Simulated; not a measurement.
# YbI$_{2}$: frozen-core PAW against all-electron methods

```
CELL_PARAMETERS angstrom
0.00000 3.89788 3.89788
3.89788 0.00000 3.89788
3.89788 3.89788 0.00000
ATOMIC_POSITIONS crystal
Yb 0.00000 0.00000 0.00000
I 0.25000 0.25000 0.25000
I 0.75000 0.75000 0.75000
```

Atom numbers follow the list: Yb1, I2, I3.

The structure comes from a relaxation in the same program, started in the fluorite type, and has space group Fm-3m. Whether it is a known phase or the ground state wasn't checked.

Semilocal functionals without a Hubbard term describe localised f shells poorly; where the shell is localised, the real material differs.

No spin–orbit coupling, which matters for the heavy atoms here.

Levels of theory: DFT, PBE, PAW with the program's default frozen-core files, scalar-relativistic; DFT, PBE, all-electron PAW with datasets made for the crystal, scalar-relativistic; DFT, PBE, all-electron LAPW, scalar-relativistic.

For PAW: a Γ-centred 9×9×9 k mesh, Fermi–Dirac smearing of 0.05 eV, cutoff 420 eV, no spin polarisation. The crystal-made all-electron datasets (AE datasets) take a cutoff of 280 eV at this cell. LAPW targets a basis error of 1 meV/atom. The runs share mesh, smearing and spin set-up. Plane-wave (PAW) pressures include the program's estimate of the Pulay term.

Stress and pressure are positive in compression.

Levels count from the top of the valence band.

```json
{"quantity": "pressure (GPa)", "PAW": "0.04", "AE datasets": "0.04", "LAPW": "0.04"}
{"quantity": "band gap (eV)", "PAW": "0.487", "AE datasets": "0.494", "LAPW": "0.494"}
{"quantity": "highest filled level at W (eV)", "PAW": "-0.011", "AE datasets": "-0.011", "LAPW": "-0.011"}
{"quantity": "lowest empty level at W (eV)", "PAW": "1.697", "AE datasets": "1.704", "LAPW": "1.704"}
{"quantity": "highest filled level at L (eV)", "PAW": "-0.054", "AE datasets": "-0.054", "LAPW": "-0.054"}
{"quantity": "lowest empty level at L (eV)", "PAW": "2.302", "AE datasets": "2.309", "LAPW": "2.309"}
{"quantity": "highest filled level at U (eV)", "PAW": "-0.016", "AE datasets": "-0.016", "LAPW": "-0.016"}
{"quantity": "lowest empty level at U (eV)", "PAW": "1.245", "AE datasets": "1.252", "LAPW": "1.252"}
```

PAW's pressure differs from the LAPW value by about 0.01 GPa or less. Datasets made for the crystal and LAPW share parts of one code, so their agreement isn't an independent check.

Cost: 3 timed runs behind this (inputs of 3 atoms) took 36 to 83 s of wall time each, on one thread of Arm Neoverse V1. Launch command: `dft run input.yaml --threads 1 --pin off --max-ram 3072MiB --backend cpu --events-out ev --progress --plain --runs-dir out`. The hosts were shared, and the program was a development build.
